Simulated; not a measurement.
## What DFT gives for LiCdBO$_{3}$

```xyz
12
Lattice="1.9906 3.7461 2.6473 6.1910 -0.0753 0.0663 -0.0920 0.0657 -5.1660" Properties=species:S:1:pos:R:3 pbc="T T T"
B     4.9279    0.7382   -4.2416
B     3.2309    2.9904    1.7946
O     5.7365    1.4056   -3.3959
O     2.3864    2.3222    0.8524
O     4.9229    0.9629   -0.3643
O     3.2572    2.7619   -2.0513
Li    2.8539    1.6635   -0.6619
Li    5.2532    2.0921   -1.6065
Cd    1.8088    0.5997   -3.4414
Cd    6.4184    3.1283    0.9316
O     2.0405    0.0981   -1.3432
O     6.0981    3.6048   -1.1103
```

The numbers come from plane-wave PAW DFT: r2SCAN, no spin polarisation, 500 eV, 5×3×4 (shifted by 0.5, 0, 0.5 steps) k points, fermi-dirac occupations (width 0.0937 eV). Nothing was relaxed.

Task: What is the character of the valence top and the conduction bottom?

Result: Within 0.7 eV of the edges, the states project mainly on O p (90 %) below the gap and on Cd s (34 %), Li s (24 %) and O s (23 %) above it.

Task: What is the band gap?

Result: The gap on the k mesh is 3.77 eV; the mesh may miss the band edges, so the true gap of this level can be smaller.

Task: Where is the largest force?

Result: The largest is on O11: 5.43 eV/Å, components (3.14, 3.92, -2.08). It makes 176° with the line to a nearest neighbour, B2 at 1.27 Å, pointing away from it.

Task: What does the stress say?

Result: The pressure is 18.6 GPa (compression positive), so with the atoms held at these fractions the cell would first expand; the forces are large, so a full relaxation may end otherwise. The principal stresses 4.2, 13.0, 38.7 GPa differ, so its shape would change too.

Origin: a known structure type with other elements, at an estimated volume, so it need not be a known compound. Caveats: an odd or shifted mesh can miss the band edges, so this level's true gap may be smaller; atoms or cell far from equilibrium.

The run behind this (12 atoms in its input) took 71 s (wall time) on one thread (processor not recorded). The program was a development build.
